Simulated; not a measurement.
# ZnCdSe2: how the settings move a single-point run

Question: which choices in the input matter for ZnCdSe2? The cell is built on a prototype (ordering on zincblende) and needn't be the phase found in nature.

Computed with an electronic-structure code (reference: DFT, PBE, plane waves, PAW, unless a step's input says otherwise).

2 further runs of the same task are left out: 1 for a known fault of the program, 1 that didn't finish.

### 1 The structure to begin with

Symmetry: R3m, No. 160, trigonal system. The conventional cell has a = 4.159 Å, b = 4.159 Å, c = 20.590 Å, α = 90.00°, β = 90.00°, γ = 120.00°. Around Zn (site symmetry 3m) lie 4 Se at 2.44 to 2.51 Å. Cd (site symmetry 3m) has 4 Se at 2.61 to 2.64 Å as nearest neighbours. Around Se (site symmetry 3m) lie 3 Zn at 2.51 Å and 1 Cd at 2.64 Å. Se (site symmetry 3m) has 1 Zn at 2.44 Å and 3 Cd at 2.61 Å as nearest neighbours.

Structure file:

```cif
data_structure
_symmetry_space_group_name_H-M 'R3m:H'
_symmetry_Int_Tables_number 160
_cell_length_a 4.1589
_cell_length_b 4.1589
_cell_length_c 20.5895
_cell_angle_alpha 90.000
_cell_angle_beta 90.000
_cell_angle_gamma 120.000
_cell_volume 308.41
loop_
_atom_site_label
_atom_site_type_symbol
_atom_site_symmetry_multiplicity
_atom_site_Wyckoff_symbol
_atom_site_fract_x
_atom_site_fract_y
_atom_site_fract_z
_atom_site_occupancy
Zn1 Zn 3 a 0.66667 0.33333 0.33293 1
Cd1 Cd 3 a 0.33333 0.66667 0.16850 1
Se1 Se 3 a 0.33333 0.66667 0.29692 1
Se2 Se 3 a 0.00000 0.00000 0.11833 1
```

### 2 Baseline

input.yaml reads:

```yaml
crystal:
  lattice:
    - [2.0794383414, 1.2005642862, 6.8631760779]
    - [-2.0794383414, 1.2005642862, 6.8631760779]
    - [0.0, -2.4011285723, 6.8631760779]
  atoms:
    - { symbol: Zn, position: [1.00040616, 0.00040616, 0.00040616] }
    - { symbol: Cd, position: [0.4981709035, 0.4981709035, 0.4981709035] }
    - { symbol: Se, position: [0.369750401, 0.369750401, 0.369750401] }
    - { symbol: Se, position: [0.8816725355, 0.8816725355, 0.8816725355] }
kpoints:
  mp_grid: { grid: [6, 6, 6] }
hamiltonian:
  xc: pbe
scf:
  occupations: { method: fixed }
  n_extra_bands: 5
output:
  forces: true
  stress: true
  eigenvalues: true
```

Launch:

```bash
$ dft run input.yaml --threads 4 --pin off --max-ram 3686MiB --backend cpu --events-out ev --progress --plain --runs-dir out
```

The log of the run, shortened:

```text
Warning: RAYON_NUM_THREADS=4 ignored (pool sized by the plan → 4); use --threads N
[...]
scf.n_extra_bands = 5 over 32 filled bands (N_el = 64.0): the run solves 37 bands
[...]
Pseudopotentials: kind: paw
Pseudopotential: Zn, paw, valence charge 12, recommended cutoff 420 eV (normal), Zn.paw
Pseudopotential: Cd, paw, valence charge 20, recommended cutoff 420 eV (normal), Cd.paw
Pseudopotential: Se, paw, valence charge 16, recommended cutoff 420 eV (normal), Se.paw
Functional definition: PBE
[...]
Crystal: 4 atoms, lattice volume = 102.803 Å³
Basis set: ecut = 420 eV, 1961 PW (Γ), FFT grids on a1−a3, a2−a3, a3, exchange–correlation on 60×60×100 points (8 copies of the dense FFT grid, shifted against one another)
Bands: 37, of which v1, the nominal top of the filled ones, is band 32 counted from 1 (31 counted from 0)
Symmetry: 6 space group operations
Space group: R3m (ITA 160), of the structure as read, at distance tolerance 4.7e-5 Å
k-points: 32 of 216 (time reversal used)
[...]
SCF iter   1: F=—  HF=-22514.211121 eV  |F-HF|=—  |Δ(HF+E_count)|=         —  Δρ=8.35e-4  dr2=1.35e-3  ethr=1.77e-3  ⟨swp⟩=5.0  Hψ=3758  notcnv=0  defer=95
[...]
SCF iter   7: F=-22514.212242 eV  HF=-22514.212242 eV  |F-HF|=6.89e-8  |Δ(HF+E_count)|=   3.99e-7  Δρ=9.36e-6  dr2=7.41e-8  ethr=1.56e-10  ⟨swp⟩=9.7  Hψ=5899  notcnv=0
[...]
SCF converged after 7 iterations
Free energy (F): -22514.212242 eV
[...]
E sigma→0 (E₀):  -22514.212242 eV
Fermi energy:    7.112689 eV
[...]
--- Forces (eV/Å), atoms counted from 1 ---
  atom   1  Zn    -0.00000000     0.00000000     0.03589926
  atom   2  Cd    -0.00000000    -0.00000000    -0.02277211
  atom   3  Se     0.00000000     0.00000000     0.01393805
  atom   4  Se     0.00000000    -0.00000000    -0.02707751
[...]
--- Stress (GPa, compression-positive) ---
        1.757140       0.000000      -0.000000
        0.000000       1.757140       0.000000
       -0.000000       0.000000       1.758989
  P = ⅓ Tr σ = 1.7578 GPa (17.578 kbar)
--- Band table (eV; the first three rows and the last of 32) ---
[...]
```

Run time: 5.1 s. Hardware: 4 threads of Arm Neoverse N1, shared host; peak memory 0.44 GiB.

### 3 Changed: ecutwfc 500

input.yaml, as its differences from that of step 2:

```diff
@@ -21 +21,3 @@
   eigenvalues: true
+basis:
+  ecutwfc: 500
```

Launch:

```bash
$ dft run input.yaml --threads 4 --pin off --max-ram 3686MiB --backend cpu --events-out ev --progress --plain --runs-dir out
```

The log of the run, shortened:

```text
Warning: RAYON_NUM_THREADS=4 ignored (pool sized by the plan → 4); use --threads N
[...]
scf.n_extra_bands = 5 over 32 filled bands (N_el = 64.0): the run solves 37 bands
[...]
[... 5 set-up lines as earlier in the session ...]
[...]
Crystal: 4 atoms, lattice volume = 102.803 Å³
Basis set: ecut = 500 eV, 2617 PW (Γ), FFT grids on a1−a3, a2−a3, a3, exchange–correlation on 64×64×108 points (8 copies of the dense FFT grid, shifted against one another)
Bands: 37, of which v1, the nominal top of the filled ones, is band 32 counted from 1 (31 counted from 0)
[... 2 set-up lines as earlier in the session ...]
k-points: 32 of 216 (time reversal used)
[...]
SCF iter   1: F=—  HF=-22514.216406 eV  |F-HF|=—  |Δ(HF+E_count)|=         —  Δρ=8.81e-4  dr2=1.36e-3  ethr=1.77e-3  ⟨swp⟩=5.0  Hψ=3764  notcnv=0  defer=93
[...]
SCF iter   7: F=-22514.217471 eV  HF=-22514.217471 eV  |F-HF|=8.17e-8  |Δ(HF+E_count)|=   2.02e-7  Δρ=8.20e-6  dr2=7.27e-8  ethr=1.56e-10  ⟨swp⟩=8.3  Hψ=6334  notcnv=0
[...]
SCF converged after 7 iterations
Free energy (F): -22514.217471 eV
[...]
E sigma→0 (E₀):  -22514.217471 eV
Fermi energy:    7.111908 eV
[...]
--- Forces (eV/Å), atoms counted from 1 ---
  atom   1  Zn    -0.00000000     0.00000000     0.03581353
  atom   2  Cd    -0.00000000    -0.00000000    -0.02278846
  atom   3  Se     0.00000000     0.00000000     0.01377871
  atom   4  Se     0.00000000    -0.00000000    -0.02680111
[...]
--- Stress (GPa, compression-positive) ---
        1.755261       0.000000      -0.000000
        0.000000       1.755261       0.000000
       -0.000000       0.000000       1.756066
  P = ⅓ Tr σ = 1.7555 GPa (17.555 kbar)
--- Band table (eV; the first three rows and the last of 32) ---
[...]
```

Run time: 7.7 s. Hardware: 4 threads of Arm Neoverse N1, shared host; peak memory 0.48 GiB.

Changing the cutoff moves the energy by -1.3 meV/atom. More plane waves (500 against 420 eV) lower the energy, so the reference carries about that much basis error. Cost: 7.7 s against 5.1 s.

### 4 Variant: xc pbesol

input.yaml, as its differences from that of step 2:

```diff
@@ -13,3 +13,3 @@
 hamiltonian:
-  xc: pbe
+  xc: pbesol
 scf:
```

Launch:

```bash
$ dft run input.yaml --threads 4 --pin off --max-ram 3686MiB --backend cpu --events-out ev --progress --plain --runs-dir out
```

The log of the run, shortened:

```text
Warning: RAYON_NUM_THREADS=4 ignored (pool sized by the plan → 4); use --threads N
[...]
scf.n_extra_bands = 5 over 32 filled bands (N_el = 64.0): the run solves 37 bands
[...]
[... 4 set-up lines as earlier in the session ...]
Functional definition: PBEsol
[...]
Crystal: 4 atoms, lattice volume = 102.803 Å³
Basis set: ecut = 420 eV, 1961 PW (Γ), FFT grids on a1−a3, a2−a3, a3, exchange–correlation on 60×60×100 points (8 copies of the dense FFT grid, shifted against one another)
Bands: 37, of which v1, the nominal top of the filled ones, is band 32 counted from 1 (31 counted from 0)
[... 2 set-up lines as earlier in the session ...]
k-points: 32 of 216 (time reversal used)
[...]
SCF iter   1: F=—  HF=-22315.757576 eV  |F-HF|=—  |Δ(HF+E_count)|=         —  Δρ=3.92e-3  dr2=1.85e-2  ethr=1.77e-3  ⟨swp⟩=5.0  Hψ=3757  notcnv=0  defer=95
[...]
SCF iter   8: F=-22315.752749 eV  HF=-22315.752749 eV  |F-HF|=3.35e-8  |Δ(HF+E_count)|=   4.83e-7  Δρ=4.48e-6  dr2=2.40e-8  ethr=1.56e-10  ⟨swp⟩=9.1  Hψ=5620  notcnv=0
[...]
SCF converged after 8 iterations
Free energy (F): -22315.752749 eV
[...]
E sigma→0 (E₀):  -22315.752749 eV
Fermi energy:    6.980820 eV
[...]
--- Forces (eV/Å), atoms counted from 1 ---
  atom   1  Zn    -0.00000000     0.00000000     0.00672453
  atom   2  Cd    -0.00000000     0.00000000     0.01411165
  atom   3  Se     0.00000000     0.00000000     0.03246179
  atom   4  Se     0.00000000    -0.00000000    -0.05330061
[...]
--- Stress (GPa, compression-positive) ---
       -1.165644       0.000000       0.000000
        0.000000      -1.165644      -0.000000
        0.000000      -0.000000      -1.271769
  P = ⅓ Tr σ = -1.2010 GPa (-12.010 kbar)
--- Band table (eV; the first three rows and the last of 32) ---
[...]
```

Run time: 5.5 s. Hardware: 4 threads of Arm Neoverse N1, shared host; peak memory 0.44 GiB.

Total energies don't compare across a change of functional; the pressure goes from 1.8 to -1.2 GPa and the gap on the mesh goes from 0.69 to 0.57 eV. At this fixed cell a lower pressure means that this functional prefers a smaller volume than the reference.

### 5 Variant: xc_grid 1

input.yaml, as its differences from that of step 2:

```diff
@@ -21 +21,3 @@
   eigenvalues: true
+basis:
+  xc_grid: 1
```

Launch:

```bash
$ dft run input.yaml --threads 4 --pin off --max-ram 3686MiB --backend cpu --events-out ev --progress --plain --runs-dir out
```

The log of the run, shortened:

```text
Warning: RAYON_NUM_THREADS=4 ignored (pool sized by the plan → 4); use --threads N
[...]
scf.n_extra_bands = 5 over 32 filled bands (N_el = 64.0): the run solves 37 bands
[...]
[... 5 set-up lines as earlier in the session ...]
[...]
Crystal: 4 atoms, lattice volume = 102.803 Å³
Basis set: ecut = 420 eV, 1961 PW (Γ), FFT grids on a1−a3, a2−a3, a3
Bands: 37, of which v1, the nominal top of the filled ones, is band 32 counted from 1 (31 counted from 0)
[... 2 set-up lines as earlier in the session ...]
k-points: 32 of 216 (time reversal used)
[...]
SCF iter   1: F=—  HF=-22514.211152 eV  |F-HF|=—  |Δ(HF+E_count)|=         —  Δρ=8.35e-4  dr2=1.35e-3  ethr=1.77e-3  ⟨swp⟩=5.0  Hψ=3758  notcnv=0  defer=95
[...]
SCF iter   7: F=-22514.212272 eV  HF=-22514.212272 eV  |F-HF|=6.85e-8  |Δ(HF+E_count)|=   4.00e-7  Δρ=9.36e-6  dr2=7.41e-8  ethr=1.56e-10  ⟨swp⟩=9.7  Hψ=5898  notcnv=0
[...]
SCF converged after 7 iterations
Free energy (F): -22514.212272 eV
[...]
E sigma→0 (E₀):  -22514.212272 eV
Fermi energy:    7.112688 eV
[...]
--- Forces (eV/Å), atoms counted from 1 ---
  atom   1  Zn    -0.00000000     0.00000000     0.03605777
  atom   2  Cd    -0.00000000    -0.00000000    -0.02288683
  atom   3  Se     0.00000000     0.00000000     0.01386544
  atom   4  Se     0.00000000    -0.00000000    -0.02708963
[...]
--- Stress (GPa, compression-positive) ---
        1.757355       0.000000      -0.000000
        0.000000       1.757355       0.000000
       -0.000000       0.000000       1.759242
  P = ⅓ Tr σ = 1.7580 GPa (17.580 kbar)
--- Band table (eV; the first three rows and the last of 32) ---
[...]
```

Wall time 5.1 s (4 threads of Arm Neoverse N1, shared host); peak memory 0.43 GiB.

Changing the numerical grids leaves the energy as it was (0.0 meV/atom).

### 6 Changed: occupations.method fermi_dirac, occupations.width 0.5

input.yaml, as its differences from that of step 2:

```diff
@@ -15,3 +15,3 @@
 scf:
-  occupations: { method: fixed }
+  occupations: { method: fermi_dirac, width: 0.5 }
   n_extra_bands: 5
```

Launch:

```bash
$ dft run input.yaml --threads 4 --pin off --max-ram 3686MiB --backend cpu --events-out ev --progress --plain --runs-dir out
```

The log of the run, shortened:

```text
Warning: RAYON_NUM_THREADS=4 ignored (pool sized by the plan → 4); use --threads N
[...]
scf.n_extra_bands = 5 over 32 filled bands (N_el = 64.0): the run solves 37 bands
[...]
[... 5 set-up lines as earlier in the session ...]
[...]
Crystal: 4 atoms, lattice volume = 102.803 Å³
Basis set: ecut = 420 eV, 1961 PW (Γ), FFT grids on a1−a3, a2−a3, a3, exchange–correlation on 60×60×100 points (8 copies of the dense FFT grid, shifted against one another)
Bands: 37, of which v1, the nominal top of the filled ones, is band 32 counted from 1 (31 counted from 0)
[... 1 set-up line as earlier in the session ...]
[...]
SCF iter   1: F=—  HF=-22514.306451 eV  |F-HF|=—  |Δ(HF+E_count)|=         —  Δρ=1.81e-3  dr2=9.46e-3  ethr=1.77e-3  ⟨swp⟩=5.0  Hψ=4023  notcnv=0
[...]
SCF iter   8: F=-22514.305451 eV  HF=-22514.305451 eV  |F-HF|=5.48e-8  |Δ(HF+E_count)|=   1.10e-7  Δρ=6.29e-6  dr2=2.93e-8  ethr=1.56e-10  ⟨swp⟩=5.0  Hψ=4834  notcnv=0
[...]
SCF converged after 8 iterations
Free energy (F): -22514.305451 eV
[...]
E sigma→0 (E₀):  -22514.115447 eV
Entropy (-TS):   -0.380009 eV (-95.002 meV/atom)
Fermi energy:    8.206587 eV
[...]
--- Forces (eV/Å), atoms counted from 1 ---
  atom   1  Zn    -0.00000000     0.00000000     0.09563426
  atom   2  Cd     0.00000000    -0.00000000    -0.07841313
  atom   3  Se     0.00000000    -0.00000000    -0.02334013
  atom   4  Se     0.00000000     0.00000000     0.00611826
[...]
--- Stress (GPa, compression-positive) ---
        2.172313       0.000000      -0.000000
        0.000000       2.172313       0.000000
       -0.000000       0.000000       2.322522
  P = ⅓ Tr σ = 2.2224 GPa (22.224 kbar)
--- Band table (eV; the first three rows and the last of 32) ---
[...]
```

It took 5.1 s on 4 threads of Arm Neoverse N1, shared host; peak memory 0.43 GiB.

Changing the smearing moves the energy by +24.2 meV/atom (σ→0 values), and the pressure goes from 1.8 to 2.2 GPa, the gap on the mesh goes from 0.69 to 0.73 eV and the largest force goes from 0.04 to 0.10 eV/Å. Cost: 8 SCF cycles against 7.

### 7 Changed: ecutwfc 750

input.yaml, as its differences from that of step 2:

```diff
@@ -21 +21,3 @@
   eigenvalues: true
+basis:
+  ecutwfc: 750
```

Launch:

```bash
$ dft run input.yaml --threads 4 --pin off --max-ram 3686MiB --backend cpu --events-out ev --progress --plain --runs-dir out
```

The log of the run, shortened:

```text
Warning: RAYON_NUM_THREADS=4 ignored (pool sized by the plan → 4); use --threads N
[...]
scf.n_extra_bands = 5 over 32 filled bands (N_el = 64.0): the run solves 37 bands
[...]
[... 5 set-up lines as earlier in the session ...]
[...]
Crystal: 4 atoms, lattice volume = 102.803 Å³
Basis set: ecut = 750 eV, 4807 PW (Γ), FFT grids on a1−a3, a2−a3, a3, exchange–correlation on 80×80×144 points (8 copies of the dense FFT grid, shifted against one another)
Bands: 37, of which v1, the nominal top of the filled ones, is band 32 counted from 1 (31 counted from 0)
[... 2 set-up lines as earlier in the session ...]
k-points: 32 of 216 (time reversal used)
[...]
SCF iter   1: F=—  HF=-22514.217556 eV  |F-HF|=—  |Δ(HF+E_count)|=         —  Δρ=9.04e-4  dr2=1.38e-3  ethr=1.77e-3  ⟨swp⟩=4.8  Hψ=3855  notcnv=0  defer=91
[...]
SCF iter   8: F=-22514.218648 eV  HF=-22514.218648 eV  |F-HF|=1.06e-8  |Δ(HF+E_count)|=   1.94e-7  Δρ=3.64e-6  dr2=1.38e-8  ethr=1.56e-10  ⟨swp⟩=9.6  Hψ=5851  notcnv=0
[...]
SCF converged after 8 iterations
Free energy (F): -22514.218648 eV
[...]
E sigma→0 (E₀):  -22514.218648 eV
Fermi energy:    7.111728 eV
[...]
--- Forces (eV/Å), atoms counted from 1 ---
  atom   1  Zn    -0.00000000     0.00000000     0.03581403
  atom   2  Cd    -0.00000000    -0.00000000    -0.02274158
  atom   3  Se     0.00000000     0.00000000     0.01373920
  atom   4  Se     0.00000000    -0.00000000    -0.02680899
[...]
--- Stress (GPa, compression-positive) ---
        1.753466       0.000000      -0.000000
        0.000000       1.753466       0.000000
       -0.000000       0.000000       1.754643
  P = ⅓ Tr σ = 1.7539 GPa (17.539 kbar)
--- Band table (eV; the first three rows and the last of 32) ---
[...]
```

Run time: 11 s. Hardware: 4 threads of Arm Neoverse N1, shared host; peak memory 0.67 GiB.

Changing the cutoff moves the energy by -1.6 meV/atom. More plane waves (750 against 420 eV) lower the energy, so the reference carries about that much basis error. Cost: 8 SCF cycles against 7, 11 s against 5.1 s.

(Continued in part 2 of 2.)
